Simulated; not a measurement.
Zr3Sn: zone-centre modes

Theory: DFT PBE, scalar-relativistic, plane waves, PAW. Cutoff 420 eV, 6×6×6 k-points (Γ-centred), Gaussian smearing of 0.10 eV. No spin polarisation. Phonons by linear response, acoustic sum rule imposed.

Equilibrium structure at this level:
```
CELL_PARAMETERS angstrom
5.64100 0.00000 0.00000
0.00000 5.64100 0.00000
0.00000 0.00000 5.64100
ATOMIC_POSITIONS crystal
Zr 0.25000 0.00000 0.50000
Zr 0.50000 0.75000 0.00000
Zr 0.75000 0.00000 0.50000
Zr 0.50000 0.25000 0.00000
Zr 0.00000 0.50000 0.75000
Zr 0.00000 0.50000 0.25000
Sn 0.00000 0.00000 0.00000
Sn 0.50000 0.50000 0.50000
```

The cell has the A15 type, in a space group that the part of the Crystallography Open Database at hand lists for this formula; it was reached from a generator's guess. In a metal, frequencies depend on the k mesh and the smearing, soft modes most. Spin–orbit coupling is left out, which matters for heavy elements.

(1) Is this structure stable against zone-centre distortions?

(2) List the optical modes at Γ (i marks imaginary ones).

## Answers

(1) Yes, at Γ: no optical mode is imaginary. Strains and other wave vectors aren't tested by this run.

(2)
```
frequency (meV)  degeneracy
           10.7           3
           12.3           3
           13.6           3
           14.0           3
           19.4           3
           19.4           3
           27.2           2
           29.0           1
```

Cost: the PBE phonon run behind this took 2.4 min of wall time on 3 threads of Intel Xeon at 2.7 GHz, with a peak memory of 2.7 GiB. The command was `dft run input.yaml --threads 3 --pin off --max-ram 7680MiB --backend cpu --events-out ev --progress --plain --runs-dir out`. The host was shared, and the program was a development build.
